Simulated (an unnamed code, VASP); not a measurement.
Two plane-wave programs on AlCo2

```xyz
6
Lattice="0.0000 3.2642 3.2642 3.2642 0.0000 3.2642 3.2642 3.2642 0.0000" Properties=species:S:1:pos:R:3 pbc="T T T"
Co    4.0802    4.0802    4.0802
Co    4.0802    2.4481    2.4481
Co    2.4481    2.4481    4.0802
Co    2.4481    4.0802    2.4481
Al    0.0000    0.0000    0.0000
Al    1.6321    1.6321    1.6321
```

The cell was built by a generator and needn't be a form met in nature.

Alike in both runs: task single point; functional PBE; k mesh 5 × 5 × 5; no spin polarisation; Hubbard terms Co d U = 4.0 eV.

```csv
,VASP,unnamed code
version,VASP 6.6.1,unnamed code
potentials or method,"VASP PAW PBE potentials, release 64 (Co, Al)",PAW plane waves
plane-wave cutoff (eV),520,420
occupations,"fermi-dirac, width 0.1 eV",fermi-dirac
valence electrons in the cell,42,74
```

The unnamed code gave:

- gap on the k mesh at the Fermi level (eV): none
- pressure (GPa): 1.5

Q: What did VASP give for the same quantities?

A: gap on the k mesh at the Fermi level (eV): none; pressure (GPa): -4.3.

The programs project onto different local orbitals, so the same U acts differently. A gap of «none» marks a metal or a gap that the smearing closes. The two sets of potentials don't hold the same shells in valence. The unnamed code warned: «filled_band_counts_differ_across_k_points».

Caveats: U without spin polarisation on a metal has little footing; the U is typed as a test and isn't derived for this compound. Spin polarisation is off, so any magnetic state and its effect on volume and gap are missing.

How long it took:

|  | VASP | unnamed code |
| --- | --- | --- |
| wall time | not given | 2.4 s |
| run on | 1 core | 1 thread |
| processor | AMD EPYC 7R43 (Zen 3) | Intel Xeon 6975P-C (Granite Rapids) |
| launch command | `mpirun -np 1 vasp_std > vasp.out` | `dft run input.yaml --threads 1 --pin off --max-ram 2560MiB --backend cpu --events-out ev --progress --plain --runs-dir out` |

Each time is that of a single run on a host shared with other jobs, which can slow it. A time includes anything else that the run computed. The unnamed code was a development build. These times show the scale of the cost.
